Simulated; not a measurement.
Al₂CdS₄, relaxation

Launch command:

```bash
dft run input.yaml --threads 2 --pin off --max-ram 3584MiB --backend cpu --events-out ev --progress --plain --runs-dir out
```

The input file (plane waves):

```yaml
crystal:
  lattice:
    - [0.0, 5.428286, 0.0]
    - [5.428286, 0.0, 0.0]
    - [2.714143, 2.714143, -5.424349]
  atoms:
    - { symbol: Cd, position: [0.0, 0.0, 0.0] }
    - { symbol: Al, position: [0.5, 0.5, 0.0] }
    - { symbol: Al, position: [0.75, 0.25, 0.5] }
    - { symbol: S, position: [0.37, 0.39, 0.74] }
    - { symbol: S, position: [0.61, 0.11, 0.26] }
    - { symbol: S, position: [0.89, 0.87, 0.74] }
    - { symbol: S, position: [0.13, 0.63, 0.26] }
  symmetry: { tolerance: 0.0003 }
kpoints:
  mp_grid: { grid: [4, 4, 4], shift: [0, 0, 0] }
magnetization:
  spin_polarized: false
scf:
  occupations: { method: fermi_dirac }
  lower_state_search: "off"
hamiltonian:
  pseudopotentials: { kind: paw }
  xc: r2scan
basis:
  ecutwfc: 500
  fft_grid_basis: typed
relax:
  max_steps: 60
output:
  forces: true
  stress: true
  eigenvalues: true
  bader: true
  populations: true
  elf: true
  write_potential: true
  volumetric_format: npy
  dos:
    e_range: [-12, 8]
    de: 0.05
    projected: { site_lists: { Al: [Al], Cd: [Cd], S: [S] } }
  write_density: true
checkpoint:
  read: saved_state
```

Origin of the cell: a known structure type with other elements, at an estimated volume, so it need not be a known compound.

The smearing width isn't typed, so it takes its default of 0.1 eV.

The saved state is a converged single point of the same cell.

Steps:

```tsv
step	ΔF (meV/atom)	max force component (eV/Å)	SCF iterations	step was
1	0.0	2.128	5	accepted
2	-132.1	0.355	5	accepted
3	-136.4	0.014	4	accepted
4	-136.4	0.014	3	accepted
5	-136.4	0.001	4	accepted
```

Step 1, with forces in eV/Å:

```xyz
7
Lattice="0.000 5.428 0.000 5.428 0.000 0.000 2.714 2.714 -5.424" Properties=species:S:1:pos:R:3:forces:R:3 pbc="T T T" step=1
Cd    0.000    0.000    0.000    0.000    0.000    0.000
Al    2.714    2.714    0.000    0.000    0.000    0.000
Al    2.714    5.428   -2.712    0.000    0.000    0.000
S     4.125    4.017   -4.014    0.793    2.128    0.797
S     1.303    4.017   -1.410    2.128   -0.793   -0.797
S     6.731    6.840   -4.014   -0.793   -2.128    0.797
S     4.125    1.411   -1.410   -2.128    0.793   -0.797
```

Step 2, with forces in eV/Å:

```xyz
7
Lattice="0.000 5.428 0.000 5.428 0.000 0.000 2.714 2.714 -5.424" Properties=species:S:1:pos:R:3:forces:R:3 pbc="T T T" step=2
Cd    0.000    0.000    0.000    0.000    0.000    0.000
Al    2.714    2.714    0.000    0.000    0.000    0.000
Al    2.714    5.428   -2.712    0.000    0.000    0.000
S     4.165    4.181   -3.974    0.021    0.355   -0.034
S     1.467    3.977   -1.451    0.355   -0.021    0.034
S     6.691    6.675   -3.974   -0.021   -0.355   -0.034
S     3.961    1.451   -1.451   -0.355    0.021    0.034
```

Step 5, with forces in eV/Å:

```xyz
7
Lattice="0.000 5.428 0.000 5.428 0.000 0.000 2.714 2.714 -5.424" Properties=species:S:1:pos:R:3:forces:R:3 pbc="T T T" step=5
Cd    0.000    0.000    0.000    0.000    0.000    0.000
Al    2.714    2.714    0.000    0.000    0.000    0.000
Al    2.714    5.428   -2.712    0.000    0.000    0.000
S     4.156    4.223   -3.986    0.001    0.000   -0.001
S     1.509    3.987   -1.438    0.000   -0.001    0.001
S     6.701    6.634   -3.986   -0.001    0.000   -0.001
S     3.920    1.441   -1.438    0.000    0.001    0.001
```

```
Free energy lowered by  : 136.4 meV/atom
Final pressure          : -0.42 GPa
Relaxation steps listed : 5
```

Caveats: the SCF threshold is looser than advised for a stress; the relaxation held the start's symmetry, so the end may be a saddle point.

The run took 88 s on 2 threads of Arm Neoverse V1, on a shared host, peak memory 0.74 GiB, from a saved density.
